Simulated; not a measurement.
# Mo2F3: reading a single point

```yaml
crystal:
  lattice:
    - [3.91078, 0.05101, 0.00179]
    - [0.05101, 3.76398, 0.01422]
    - [0.00179, 0.01422, 3.80619]
  atoms:
    - { symbol: F, position: [0.50287, 0.99041, 0.99339] }
    - { symbol: F, position: [0.99540, 0.49666, 0.99633] }
    - { symbol: Mo, position: [0.99994, 0.00647, 0.50620] }
    - { symbol: Mo, position: [0.51668, 0.50448, 0.51196] }
    - { symbol: F, position: [0.98726, 0.00042, 0.00656] }
```

Method: r2SCAN, spin-orbit coupling; PAW, plane waves to 500 eV, 5×5×5 (shifted by 0, 0.5, 0 steps) mesh, fermi-dirac occupations (width 0.1 eV), atoms fixed.

Magnetic state (reached from a saved solution, and it need not be the lowest): Mo3 along (0.35, 0.59, -0.73), Mo4 along (-0.35, -0.59, 0.73).

(1) Metal or insulator?

(2) What is the formation energy?

(3) What does the stress say?

(4) How large are the moments?

(5) Which atom feels the largest force, and which way?

Origin: a cell with a point defect, so it need not be a known compound. Caveats: the k mesh is coarse if the cell is a metal; atoms or cell far from equilibrium.

## Answers

(1) It is a metal, with about 3.1 states/eV a cell as the mean within 0.25 eV of the Fermi level, mostly Mo d (71 %) and F p (24 %).

(2) 0.08 eV an atom against the elements' usual phases (free molecules for gases, crystals otherwise, with no correction for O₂ or N₂), so at this geometry it isn't bound against them. Relaxing would lower it.

(3) The pressure is 33.1 GPa (compression positive), so with the atoms held at these fractions the cell would first expand; the forces are large, so a full relaxation may end otherwise. The principal stresses 4.2, 43.7, 51.3 GPa differ, so its shape would change too.

(4) Mo3 1.79, Mo4 2.66 μB of spin moment in Bader basins; net size 0.94 μB a cell.

(5) The largest is on F1: 1.95 eV/Å, components (-1.85, -0.33, -0.49). It makes 165° with the line to a nearest neighbour, F5 at 1.90 Å, pointing away from it.

Cost: the run behind this (5 atoms in its input) needed 3.9 min of wall time on 2 threads (processor not recorded). The program was a development build.
